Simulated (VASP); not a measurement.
# SiC₅H₆: relaxation of the atoms

SiC₅H₆, molecule in box, 12 atoms in the cell. PBE; PAW potentials C, Si, H (PBE set).

## Input

INCAR:
```
GGA = PE
PREC = Accurate
ENCUT = 500
EDIFF = 1E-6
ISMEAR = 0
SIGMA = 0.02
LREAL = F
LASPH = T
ALGO = Normal
NELM = 100
IBRION = 2
NSW = 80
EDIFFG = -0.01
ISIF = 2
NCORE = 2
LWAVE = F
LCHARG = F
```

KPOINTS:
```
k-points
0
Gamma
  1 1 1
```

POSCAR:
```
SiH6C5
1.0
   14.0000000000      0.0000000000      0.0000000000
    0.0000000000     13.0000000000      0.0000000000
    0.0000000000      0.0000000000     10.0000000000
C Si H
5 1 6
Direct
    0.3980710000      0.4960680000      0.5632710000
    0.4410290000      0.5955480000      0.5614930000
    0.5382800000      0.6078240000      0.5596840000
    0.5459130000      0.3921660000      0.5607100000
    0.4414380000      0.4027280000      0.5598140000
    0.6256610000      0.5007410000      0.5622000000
    0.3185390000      0.4996930000      0.5625410000
    0.3997370000      0.6661440000      0.5603340000
    0.5724300000      0.6851730000      0.5637540000
    0.6824440000      0.4996250000      0.4393280000
    0.5714250000      0.3152100000      0.5616490000
    0.3983580000      0.3348360000      0.5626840000
```

Commands:
```
cat potpaw_PBE.64/C/POTCAR potpaw_PBE.64/Si/POTCAR potpaw_PBE.64/H/POTCAR > POTCAR
mpirun -np 4 vasp_gam > vasp.out
```

## Result

- Ionic steps: 58
- SCF steps in all: 572

Ionic steps:

| Step | Energy (eV) | Largest force (eV/A) | SCF steps |
|---|---|---|---|
| 1 | -69.55017 | 3.6222 | 26 |
| 2 | -67.78981 | 17.3884 | 17 |
| 3 | -69.84427 | 1.3557 | 18 |
| 4 | -69.94179 | 2.0303 | 17 |
| 5 | -69.95863 | 1.2751 | 14 |
| 6 | -70.06360 | 1.4393 | 16 |
| 7 | -70.06360 | 1.4326 | 2 |
| 8 | -70.15089 | 0.7328 | 16 |
| 9 | -70.16905 | 1.0368 | 15 |
| 10 | -70.24943 | 0.7315 | 16 |
| 49 | -70.58954 | 0.0558 | 3 |
| 50 | -70.58969 | 0.0252 | 4 |
| 51 | -70.58969 | 0.0259 | 2 |
| 52 | -70.58973 | 0.0190 | 3 |
| 53 | -70.58974 | 0.0349 | 3 |
| 54 | -70.58977 | 0.0150 | 3 |
| 55 | -70.58978 | 0.0166 | 3 |
| 56 | -70.58979 | 0.0104 | 3 |
| 57 | -70.58980 | 0.0143 | 3 |
| 58 | -70.58981 | 0.0084 | 3 |

VASP 6.6.1 took 1644 s on 4 cores (Intel Xeon Platinum 8488C (Sapphire Rapids)), a shared host.
